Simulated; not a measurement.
## Structure relaxation of Ba3Y

All numbers below come from DFT PBE, scalar-relativistic, plane waves, PAW. Cutoff 420 eV, Γ-centred k mesh, Gaussian smearing, no spin polarisation in the final step.

Ba3Y was placed on the BiF3 (D0_3) structure type (Fm-3m, No. 225), with Y in place of Bi, Ba in place of F, at a guessed volume.

```xyz
4
Lattice="0.0000 4.8097 4.8097 4.8097 0.0000 4.8097 4.8097 4.8097 0.0000" Properties=species:S:1:pos:R:3 pbc="T T T"
Ba    4.8097    4.8097    4.8097
Ba    2.4049    2.4049    2.4049
Ba    7.2146    7.2146    7.2146
Y     0.0000    0.0000    0.0000
```

Cell and atoms relax at zero pressure; the relaxation can't lower the symmetry of the start.

The zero of energy is the elements' standard structures at the same level; no fitted shifts are applied.

Question: What does it relax into?

Answer: It keeps Fm-3m (No. 225). The result has the BiF3 (D0_3) structure. Conventional cell: a = 9.372 Å. Ba on Wyckoff site b (1 atom of the primitive cell) is coordinated by 8 Ba at 4.06 Å and 6 Y at 4.69 Å; Ba on Wyckoff site c (2 atoms of the primitive cell) has 4 Ba at 4.06 Å, 4 Y at 4.06 Å and 6 Ba at 4.69 Å; around Y lie 8 Ba at 4.06 Å and 6 Ba at 4.69 Å.

Space group Fm-3m (No. 225). a = 9.372 Å, b = 9.372 Å, c = 9.372 Å, α = 90.00°, β = 90.00°, γ = 90.00°
```json
{"atom": "Ba", "site": "4b", "symmetry": "m-3m", "x": "0.5000", "y": "0.0000", "z": "0.0000"}
{"atom": "Ba", "site": "8c", "symmetry": "-43m", "x": "0.2500", "y": "0.7500", "z": "0.7500"}
{"atom": "Y", "site": "4a", "symmetry": "m-3m", "x": "0.0000", "y": "0.0000", "z": "0.0000"}
```

Question: What are its volume, energy, density and gap?

Answer: The volume per atom is 51.44 Å³, the density is 4.04 g/cm³ and the energy over the elements is 0.21 eV/atom. The gap on the 10×10×10 mesh is 0 eV (a metal).

The final run used a 10×10×10 mesh on its 4-atom cell and 0.10 eV smearing. For metals, differences of a few meV/atom aren't resolved. Symmetry constrained the relaxation, so the result can be a saddle point.

Cost: 3 runs of about 1.8 core-minutes in all, on Intel Xeon Platinum 8259CL (Skylake/Cascade Lake) (shared hosts).